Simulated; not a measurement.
# Electric field gradients in Ta₂C at a changed volume

The cell is a COD entry, relaxed with PBE at fixed cell and then changed (volume scaled by 1.06, ions relaxed).

```
Ta C
1.0
     3.16682    0.00000    0.00000
    -1.58341    2.74254    0.00000
     0.00000    0.00000    5.04341
Ta C
2 1
Direct
  0.33333 0.66667 0.25006
  0.66667 0.33333 0.74994
  0.00000 0.00000 0.00000
```

Atom numbers follow the list; atoms alike are taken as one site, whose name carries the number of the first.

Level of theory: DFT, PBE, plane waves and PAW, scalar-relativistic, 420 eV cutoff, Γ-centred 17×17×10 k-points, Fermi–Dirac smearing 0.05 eV.

Conventions: |V_zz| ≥ |V_yy| ≥ |V_xx|, η = (V_xx − V_yy)/V_zz, C_Q = eQV_zz/h. ν_Q = 3|C_Q|/[2I(2I − 1)].

¹⁸¹Ta: I = 7/2, Q = 3170 mb. Nuclear quadrupole moments: year-2017 set (Pyykkö).

(1) Which values are expected at the nuclei?

## Answers

(1) 

```json
{"site": "Ta", "atoms (order as listed)": "1, 2", "first shell": "3 C at 2.22 Å", "C_Q (MHz)": "-587", "η": "0.00", "ν_Q (MHz)": "41.9"}
```

An axis of threefold or higher order runs through Ta, so V_zz lies along it and η is zero.

C has no stable isotope with a ground-state quadrupole moment in the table, so these sites are left out.

The run finds no gap above 0.1 eV (a metal, or nearly one), so the gradients can move by 10 % or more with the k-mesh. Without spin–orbit coupling the gradients at and beside Ta can be off by some per cent, at some sites by more. With these PAW files V_zz is typically within 2 to 3 % of all-electron values, but misses above 10 % occur on Ta. At this changed cell the PBE pressure is -10 GPa.

Time and hardware: the run behind this (3 atoms in its input) took 40 s on one thread of Intel Xeon Platinum 8259CL (Skylake/Cascade Lake), with a peak memory of 0.63 GiB. The command was `dft run input.yaml --threads 1 --pin off --max-ram 3072MiB --backend cpu --events-out ev --progress --plain --runs-dir out`. The host was shared, and the program was a development build.
